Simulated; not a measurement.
## Calculated ⁴¹K nuclear quadrupole resonance for KHCO3

Cell: a structure deposited in the COD (listed for 7.2 GPa), ions relaxed with PBE at fixed cell.

Space group P-1 (No. 2); a = 4.1958, b = 5.2476, c = 6.0237 Å, α = 108.58°, β = 100.35°, γ = 95.29°.

```csv
site,Wyckoff,site symmetry,x,y,z
K,2i,1,0.7117,0.8655,0.7006
H,2i,1,0.4710,0.2931,0.9253
C,2i,1,0.0956,0.4243,0.7680
O7,2i,1,0.2553,0.2202,0.7926
O9,2i,1,0.2327,0.6695,0.8920
O11,2i,1,0.8242,0.3573,0.6233
```

One atom of each set is listed.

All values are calculated (DFT, r2SCAN, plane waves and PAW, scalar-relativistic, 500 eV cutoff, Γ-centred 5×4×4 k-points, Fermi–Dirac smearing 0.02 eV), not measured.

⁴¹K: I = 3/2, Q = 73.40 mb (year-2017 value). Static lattice, zero field.

**Question.** At which frequencies do the ⁴¹K NQR lines lie?

**Answer.** For I = 3/2 there is one line, ν = (|C_Q|/2)(1 + η²/3)^½.

```
site  atoms  V_zz (10²¹ V/m²)  C_Q (MHz)     η  line frequencies (MHz)
   K      2              2.63       4.66  0.46                    2.41
```

**Question.** And for ³⁹K (I = 3/2, Q = 60.30 mb) on K?

**Answer.** C_Q scales with Q to 3.83 MHz, with lines at 1.98 MHz.

At this cell the principal stresses reach 7 GPa in size with r2SCAN, which can matter for small gradients. The largest force is 0.6 eV/Å, so the atoms aren't at the calculated equilibrium and relaxing them would move these values.

The run behind this (12 atoms in its input) needed 48 s of wall time on one thread of Arm Neoverse V1. Launch command: `dft run input.yaml --threads 1 --pin off --max-ram 2560MiB --backend cpu --events-out ev --progress --plain --runs-dir out`. The host was shared, and the program was a development build.
